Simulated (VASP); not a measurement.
BaO, 2 atoms in the cell. It takes space group R-3m (No. 166, trigonal). Conventional cell: a = 4.038 Å, b = 4.038 Å, c = 9.346 Å, α = 90.00°, β = 90.00°, γ = 120.00°. Around Ba (site symmetry -3m) lie 6 O at 2.80 Å. O (site symmetry -3m) is surrounded by 6 Ba at 2.80 Å. The cell was built by a generator and needn't be a form met in nature. The cell isn't the ideal one: epitaxial_111 strain +3.0%.

```yaml
Program: VASP 6.6.1
Task: single point
Functional: PBE
Potentials_or_basis: VASP PAW PBE potentials, release 64 (Ba_sv, O)
Cutoff: 520 eV
k_mesh: 8 × 8 × 8
Occupations: fermi-dirac, width 0.02 eV
Spin: no spin polarisation
Dipole_correction: no
Further_INCAR_settings: ALGO = Normal; EDIFF = 1e-07; NBANDS = 15
```

Potentials or basis: VASP PAW PBE potentials, release 64 (Ba_sv, O).

Command:

```sh
$ cat potpaw_PBE.64/Ba_sv/POTCAR potpaw_PBE.64/O/POTCAR > POTCAR
$ mpirun -np 1 vasp_std > vasp.out
```

Hardware: 1 thread of Intel(R) Xeon(R) 6975P-C (Granite Rapids) (shared host).

Question: Estimate the wall time of this run.

Answer: Wall time 30 s on 1 thread of Intel(R) Xeon(R) 6975P-C (Granite Rapids), on a shared host, peak memory 0.19 GiB. Counts: scf iterations 15, k points 65.
